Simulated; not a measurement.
The calculation used an electronic-structure code, DFT PBE, scalar-relativistic, plane waves, PAW. All cells share a 420 eV cutoff and Γ-centred k meshes spaced about 0.3 Å⁻¹ or finer (0.25 for metals, 2π included). No spin polarisation in the final relaxations.

All energies are static (0 K, no zero-point motion). All come from trial cells, and lower structures may exist.

Question: These unrelaxed guesses for GeS are each relaxed within their symmetry. Order them by the energy at which they end, lowest first.
A.

```cif
data_structure
_symmetry_space_group_name_H-M 'Cmcm'
_symmetry_Int_Tables_number 63
_cell_length_a 3.8982
_cell_length_b 10.7885
_cell_length_c 3.9254
_cell_angle_alpha 90.000
_cell_angle_beta 90.000
_cell_angle_gamma 90.000
_cell_volume 165.08
loop_
_atom_site_label
_atom_site_type_symbol
_atom_site_symmetry_multiplicity
_atom_site_Wyckoff_symbol
_atom_site_fract_x
_atom_site_fract_y
_atom_site_fract_z
_atom_site_occupancy
Ge1 Ge 4 c 0.00000 0.62000 0.25000 1
S1 S 4 c 0.00000 0.84900 0.25000 1
```

B.

```cif
data_structure
_symmetry_space_group_name_H-M 'P-3m1'
_symmetry_Int_Tables_number 164
_cell_length_a 4.1536
_cell_length_b 4.1536
_cell_length_c 6.3734
_cell_angle_alpha 90.000
_cell_angle_beta 90.000
_cell_angle_gamma 120.000
_cell_volume 95.22
loop_
_atom_site_label
_atom_site_type_symbol
_atom_site_symmetry_multiplicity
_atom_site_Wyckoff_symbol
_atom_site_fract_x
_atom_site_fract_y
_atom_site_fract_z
_atom_site_occupancy
Ge1 Ge 2 d 0.33333 0.66667 0.74711 1
S1 S 2 d 0.33333 0.66667 0.44431 1
```

C.

```cif
data_structure
_symmetry_space_group_name_H-M 'R-3m:H'
_symmetry_Int_Tables_number 166
_cell_length_a 3.3383
_cell_length_b 3.3383
_cell_length_c 12.3066
_cell_angle_alpha 90.000
_cell_angle_beta 90.000
_cell_angle_gamma 120.000
_cell_volume 118.78
loop_
_atom_site_label
_atom_site_type_symbol
_atom_site_symmetry_multiplicity
_atom_site_Wyckoff_symbol
_atom_site_fract_x
_atom_site_fract_y
_atom_site_fract_z
_atom_site_occupancy
Ge1 Ge 3 b 0.33333 0.66667 0.16667 1
S1 S 3 a 0.00000 0.00000 0.00000 1
```

Answer: A (ends in Cmcm, 0 meV/atom), C (ends in Fm-3m, rock salt type, 11 meV/atom), B (ends in P-3m1, 114 meV/atom).

Weakly bound directions are ill-defined at this level, which has no dispersion term (Cmcm, P-3m1), and this can change margins and order among such cells. With atoms moved at random, Fm-3m (by 17 meV/atom) fell into a lower structure. Without a clear test, and held by symmetry: Cmcm and P-3m1. The part of the Crystallography Open Database at hand lists GeS in space group No. 62, which no cell shown has. Some candidate types were left out of the draw beforehand, so a known form may be missing.

Run times: 6 of the runs behind this (PBE cell relaxation; inputs of 2 to 4 atoms) took 8 to 49 s of wall time each (median 14 s), on one thread of Arm Neoverse V2. Launch command: `dft run input.yaml --threads 1 --pin off --max-ram 2560MiB --backend cpu --events-out ev --progress --plain --runs-dir out`. The hosts were shared, so the times are rough. The program was a development build.
